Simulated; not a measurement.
The calculation used DFT PBE, scalar-relativistic, plane waves, PAW. Cutoff 420 eV, Γ-centred 10×10×10 mesh (4-atom cell), Gaussian smearing of 0.02 eV, no spin polarisation.

The zero of energy is the elements' standard structures at the same level (F₂ as a molecule); no fitted shifts are applied.

Q: Find a candidate tetragonal wide-gap insulator with formula LiF, with a gap near 6.5 eV, a formation energy near −2.84 eV/atom and about 17 Å³ per atom, in a cell of 4 atoms. Its symmetry should be I4/mmm (No. 139).

A: LiF, space group I4/mmm (No. 139). Li is surrounded by 4 F at 1.90 Å; around F lie 4 Li at 1.90 Å.

```
CELL_PARAMETERS angstrom
-1.84062 1.84062 5.06888
1.84062 -1.84062 5.06888
1.84062 1.84062 -5.06888
ATOMIC_POSITIONS crystal
Li 0.75000 0.25000 0.50000
Li 0.25000 0.75000 0.50000
F 0.29530 0.29530 0.00000
F 0.70470 0.70470 0.00000
```

* Volume per atom: 17.2 Å³
* Density: 1.3 g/cm³
* Formation energy: −2.841 eV/atom
* Gap on the 10×10×10 mesh of the 4-atom cell: 6.48 eV

The cell was found from a structure generator's guess, not taken from experiment. The answer needn't be unique; the calculation gave this one.

Weakly bound directions are ill-defined at this level, which has no dispersion term. Kohn–Sham gaps at this level usually fall short of measured ones. A structure relaxed within its symmetry needn't be a true minimum. Another cell of LiF relaxed alike, in Pa-3, lies 24 meV/atom lower, so this cell isn't the stable form at this level.

Wall-clock times, where recorded: PBE single point (4 atoms), 2 s; PBE cell relaxation (4 runs, 4 to 16 atoms), 9.2 s to 2.6 min each. They ran on one thread of Arm Neoverse V2 or Intel Xeon Platinum 8488C (Sapphire Rapids). The times give a sense of scale, and aren't a controlled comparison. The hosts were shared, so the times are rough. The program was a development build.
